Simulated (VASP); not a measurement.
# Pb: self-consistent run

Pb, P1 (no. 1), 24 atoms in the cell. PBEsol; PAW potentials Pb_d (PBE set).

What the run is for: forces in a large cell; Cell repeated: 2 × 2 × 3.

## Input

INCAR:
```
SYSTEM = Pb
GGA      = PS             ! functional
ISMEAR   = 1              ! smearing method
SIGMA    = 0.1            ! smearing width, eV
LWAVE    = .False.        ! write WAVECAR
LCHARG   = .False.        ! write CHGCAR
ISIF     = 2              ! what is computed and relaxed
ISYM     = 0            
PREC     = Accurate       ! precision mode
LASPH    = .True.         ! aspherical terms in the spheres
LREAL    = .False.        ! projectors in reciprocal space
ALGO     = Normal         ! electronic algorithm
EDIFF    = 1E-7           ! SCF threshold, eV
NELM     = 120            ! most SCF steps
GGA_COMPAT= .False.      
ENCUT    = 380            ! plane-wave cutoff, eV
NSIM     = 4             
```

KPOINTS:
```
k-points
0
Gamma
  3 3 1
```

POSCAR:
```
Pb
1.0
    6.9600000000      0.0000000000      0.0000000000
   -3.4800000000      6.0275368104      0.0000000000
    0.0000000000      0.0000000000     16.7700000000
Pb
24
Direct
    0.3302580000      0.1649430000      0.2483060000
    0.3288770000      0.1653920000      0.5805370000
    0.3338700000      0.1680990000      0.9138730000
    0.3302290000      0.6674340000      0.2475060000
    0.3341930000      0.6688540000      0.5847400000
    0.3360890000      0.6667160000      0.9144600000
    0.8261700000      0.1614400000      0.2501360000
    0.8310580000      0.1690420000      0.5829520000
    0.8418050000      0.1694790000      0.9189250000
    0.8253400000      0.6614720000      0.2516650000
    0.8277020000      0.6635660000      0.5855310000
    0.8301890000      0.6637670000      0.9174660000
    0.1713110000      0.3380060000      0.0810030000
    0.1638670000      0.3382310000      0.4174710000
    0.1625080000      0.3296620000      0.7510550000
    0.1635200000      0.8298010000      0.0822270000
    0.1659880000      0.8305100000      0.4180950000
    0.1634880000      0.8306230000      0.7447460000
    0.6652370000      0.3342270000      0.0855450000
    0.6666600000      0.3301120000      0.4161100000
    0.6659100000      0.3296910000      0.7500690000
    0.6713500000      0.8327570000      0.0868460000
    0.6631750000      0.8368890000      0.4155250000
    0.6658000000      0.8364640000      0.7513770000
```

Commands:
```
cat potpaw_PBE.64/Pb_d/POTCAR > POTCAR
mpirun -np 8 vasp_std > vasp.out
```

## Result

- Pressure (GPa): 0.85
- Gap on the mesh (eV): 0.000
- Fermi level (eV): 7.527

The largest force is 0.214 eV/A.

Limits: Only the k mesh 3 × 3 × 1 was run, so its error is untested.

VASP 6.6.1 took 151 s on 8 cores (Intel Xeon Platinum 8488C (Sapphire Rapids)), a shared host.
